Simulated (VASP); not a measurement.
Crystal: TcS2.

```
Tc S
1.0
     1.83292    1.05823    5.54160
    -1.83292    1.05823    5.54160
     0.00000   -2.11647    5.54160
Tc S
1 2
Direct
  0.00000 0.00000 0.00000
  0.25200 0.25200 0.25200
  0.74800 0.74800 0.74800
```

The cell was built by a generator and needn't be a form met in nature.

Base run:

- Program: VASP 6.6.1
- Functional: LDA
- Potentials or basis: VASP PAW LDA potentials, release 64 (Tc_pv, S)
- Cutoff: 520 eV
- k mesh: 6 × 6 × 6
- Occupations: gaussian, width 0.05 eV
- Spin: non-collinear spin, random start
- Starting moments: [[0.161, -0.041, -0.036], [0.0, 0.0, -0.0], [-0.0, -0.0, -0.0]] μB
- Hubbard terms: Tc d U = 7 eV

Its results: band gap on the k mesh 0.76 eV, indirect (least direct gap 1.24 eV); pressure -6.7 GPa; largest force 0.594 eV/Å.

Question: The run is repeated on the same cell with these changes: spin from non-collinear spin, random start to no spin polarisation; further incar settings from ALGO = Normal; EDIFF = 1e-06; NBANDS = 38 to ALGO = Fast; EDIFF = 1e-07. What comes out?

Answer: Band gap on the k mesh none (metal or under the smearing width); pressure -17.7 GPa; largest force 1.389 eV/Å.

Caveats: U without spin polarisation on a metal has little footing (some runs); forces of over 1 eV/Å show positions far from the minimum, so gaps and moduli don't describe the material at rest (some runs).

A k mesh can miss the band edges.

Not every run made on this cell is shown here.

Cost: of two timed runs behind this (LDA+U single point; inputs of 3 atoms), the shorter took 2.9 min of wall time and the longer 34 min, on one MPI rank of Intel Xeon 6975P-C (Granite Rapids) or Intel Xeon Platinum 8375C (Ice Lake). Launch command of the longer: `mpirun -np 1 vasp_ncl > vasp.out`. The hosts were shared with other jobs, which can slow a run.
